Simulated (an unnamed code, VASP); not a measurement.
# Si: VASP beside the unnamed code

```
Si
1.0
     2.93674    0.00000    0.00000
    -1.46837    2.54329    0.00000
     0.00000    0.00000    2.74402
Si
1
Direct
  0.00000 0.00000 0.00000
```

Alike in both runs: task relaxation of cell and atoms; functional r2SCAN; k mesh 6 × 6 × 6; occupations gaussian, width 0.1 eV; no spin polarisation.

|  | VASP | unnamed code |
| --- | --- | --- |
| version | VASP 6.6.1 | unnamed code |
| potentials or method | VASP PAW PBE potentials, release 64 (Si) | scalar-relativistic, plane waves, PAW |
| plane-wave cutoff (eV) | 600 | 500 |
| valence electrons in the cell | 4 | 4 |

The unnamed code gave:

```
gap on the k mesh at the Fermi level, each at its own relaxed structure (eV) : none
relaxed volume (Å³/atom)                                                     : 15.11
relaxed cell length with the largest relative difference (Å)                 : 2.520
energy change over the relaxation (meV/atom)                                 : -354
```

Task: Estimate VASP's values.

Result: gap on the k mesh at the Fermi level, each at its own relaxed structure (eV): none; relaxed volume (Å³/atom): 15.08; relaxed cell length with the largest relative difference (Å): 2.517; energy change over the relaxation (meV/atom): -355.

A gap of «none» marks a metal or a gap that the smearing closes.

Caveats: the k mesh is coarse (spacing up to 0.41 Å⁻¹), so the values aren't converged; the volume moved by over 15 %; the PAW data sets were made with another functional, which shifts forces and pressure a little (VASP).
